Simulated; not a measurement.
Crystal: MnO.

```
Mn O
1.0
     2.67239    0.00000    0.00000
     0.00000    2.67239    0.00000
     0.00000    0.00000    2.67239
Mn O
1 1
Direct
  0.00000 0.00000 0.00000
  0.50000 0.50000 0.50000
```

Measurements of this composition are mostly on another form, of space group No. 225.

Base run:

| Quantity | Value |
| --- | --- |
| Program | unnamed code |
| Functional | PBE |
| Potentials or basis | built-in PAW |
| Cutoff | 420 eV (not typed: the program's choice for these potentials) |
| k mesh | 10 × 10 × 10 |
| Occupations | fermi-dirac, width 0.05 eV |
| Spin | collinear spin, ferromagnetic start |
| Starting moments | [5.5, 0.0] μB |

Its results: band gap on the k mesh none (metal or under the smearing width); pressure 5.6 GPa.

The run is repeated on the same cell with these changes: spin from collinear spin, ferromagnetic start to no spin polarisation. What comes out?

Band gap on the k mesh none (metal or under the smearing width); pressure -28.1 GPa.

Caveats: semilocal functionals often make such compounds metallic where correlation or magnetic order opens a gap, which also shifts bond lengths; a cell with one magnetic atom can't hold antiferromagnetic order, which such compounds often take (some runs); the pressure on the cell as given is tens of GPa (some runs); an odd number of electrons without spin polarisation forces a metal (some runs); a magnetic or distorted state may lie lower (some runs).

Time and hardware: of two timed runs behind this (PBE single point; inputs of 2 atoms), the shorter needed 0.63 s of wall time and the longer 2.5 s, on 2 threads of Arm Neoverse V2. Launch command: `dft run input.yaml --threads 2 --pin off --max-ram 5632MiB --backend cpu --events-out ev --progress --plain --runs-dir out`. The hosts were shared, and the program was a development build.
